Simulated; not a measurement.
**CaF2: the effect of exact exchange**

Crystal: CaF2.

```
CELL_PARAMETERS angstrom
3.87263 0.00000 0.00000
-1.93631 3.35379 0.00000
0.00000 0.00000 2.94723
ATOMIC_POSITIONS crystal
Ca 0.00000 0.00000 0.00000
F 0.33333 0.66667 0.50000
F 0.66667 0.33333 0.50000
```

The cell was built by a generator and needn't be a form met in nature.

Alike in all runs:

```yaml
Program: an electronic-structure code
Task: single point
Functional: HSE06 form with a typed share of exact exchange
Potentials_or_basis: built-in PAW
Cutoff: "420 eV (not typed: the program's choice for these potentials)"
k_mesh: 4 × 4 × 5
Occupations: fermi-dirac, width 0.05 eV
Spin: no spin polarisation
```

| exact exchange | gap on the mesh (eV) | pressure (GPa) |
| --- | --- | --- |
| 0.05 | 3.72 | -0.5 |
| 0.1 | 4.14 | -1.0 |
| 0.15 | 4.57 | -1.4 |
| 0.2 | ? | ? |
| 0.25 | 5.45 | -2.3 |
| 0.3 | 5.89 | -2.8 |
| 0.4 | 6.80 | -3.7 |
| 0.5 | 7.73 | -4.6 |

Question: What does the run with exact exchange 0.2 give?

Answer: gap on the mesh 5.00 eV; pressure -1.9 GPa.

Worked out: A straight line through the other rows of the gap on the mesh, of slope 8.91 eV per unit of exact exchange, gives 5.03 eV, against the run's 5.00. A straight line through the other rows of the pressure, of slope -9.09 GPa per unit of exact exchange, gives -1.9 GPa, against the run's -1.9.

Caveats: all runs use coarse meshes; odd divisions of the mesh miss points on the zone boundary, where band edges often lie, so the gap on the mesh can be too wide; the PAW data sets come from PBE, with cores solved anew for the run's functional, which leaves a small shift of forces and pressure; the thresholds are loose for stress.

A k mesh can miss the band edges.

Timing: 8 timed runs behind this (inputs of 3 atoms) took 9.5 to 29 s of wall time each (median 26 s), on one NVIDIA H100 GPU, with 2 threads of AMD EPYC 7R13 (Zen 3). The hosts were shared with other jobs. The program was a development build.
